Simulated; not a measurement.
Method: DFT PBE, scalar-relativistic, plane waves, PAW. Settings: cutoff 420 eV, Γ-centred meshes spaced at most about 0.3 Å⁻¹, and about 0.25 Å⁻¹ or finer for metals (2π included), Gaussian smearing. No spin polarisation in the final relaxations.

Temperature and zero-point effects are left out.

Two relaxed structures of InGaSe:

A.

```cif
data_structure
_symmetry_space_group_name_H-M 'P-6m2'
_symmetry_Int_Tables_number 187
_cell_length_a 4.7653
_cell_length_b 4.7653
_cell_length_c 3.9031
_cell_angle_alpha 90.000
_cell_angle_beta 90.000
_cell_angle_gamma 120.000
_cell_volume 76.76
loop_
_atom_site_label
_atom_site_type_symbol
_atom_site_symmetry_multiplicity
_atom_site_Wyckoff_symbol
_atom_site_fract_x
_atom_site_fract_y
_atom_site_fract_z
_atom_site_occupancy
In1 In 1 b 0.00000 0.00000 0.50000 1
Ga1 Ga 1 d 0.33333 0.66667 0.50000 1
Se1 Se 1 e 0.66667 0.33333 0.00000 1
```

B.

```cif
data_structure
_symmetry_space_group_name_H-M 'P-6m2'
_symmetry_Int_Tables_number 187
_cell_length_a 4.7025
_cell_length_b 4.7025
_cell_length_c 4.1629
_cell_angle_alpha 90.000
_cell_angle_beta 90.000
_cell_angle_gamma 120.000
_cell_volume 79.72
loop_
_atom_site_label
_atom_site_type_symbol
_atom_site_symmetry_multiplicity
_atom_site_Wyckoff_symbol
_atom_site_fract_x
_atom_site_fract_y
_atom_site_fract_z
_atom_site_occupancy
In1 In 1 e 0.66667 0.33333 0.00000 1
Ga1 Ga 1 b 0.00000 0.00000 0.50000 1
Se1 Se 1 d 0.33333 0.66667 0.50000 1
```

Task: Which form is favoured at zero pressure, and by what margin per atom?

Result: B is lower, by 109 meV/atom. A has space group P-6m2 (No. 187), 25.6 Å³/atom and no gap on its mesh; B has space group P-6m2 (No. 187), 26.6 Å³/atom and no gap. Counting Se atoms around Ga and In (those within 1.25 times the shortest such distance or 1.15 times the sum of covalent radii; the shortest distance is added where it is long for a bond), A has In 6 from 3.4 Å, Ga 6 from 3.4 Å and B has In 6 from 3.4 Å, Ga 3. The lower one is the more open, so pressure narrows the difference. In A, around In lie 3 Ga at 2.75 Å and 6 Se at 3.37 Å; Ga has 3 In at 2.75 Å and 6 Se at 3.37 Å; around Se lie 6 In at 3.37 Å, 6 Ga at 3.37 Å and 2 Se at 3.90 Å. In B, In has 6 Ga at 3.42 Å and 6 Se at 3.42 Å; Ga is surrounded by 3 Se at 2.71 Å and 6 In at 3.42 Å; around Se lie 3 Ga at 2.71 Å and 6 In at 3.42 Å. Both come from invented guesses. A third cell relaxed alike, in P6_3/mmc, lies 20 meV/atom below the lower of the two.

Cells relaxed within their symmetry can be saddle points.

Timing: 3 of the runs behind this (PBE cell relaxation; inputs of 3 to 6 atoms) needed 51 s to 1.9 min of wall time each, on one thread of Intel Xeon 6975P-C (Granite Rapids). Launch command: `dft run input.yaml --threads 1 --pin off --max-ram 2560MiB --backend cpu --events-out ev --progress --plain --runs-dir out`. The hosts were shared with other jobs. The program was a development build.
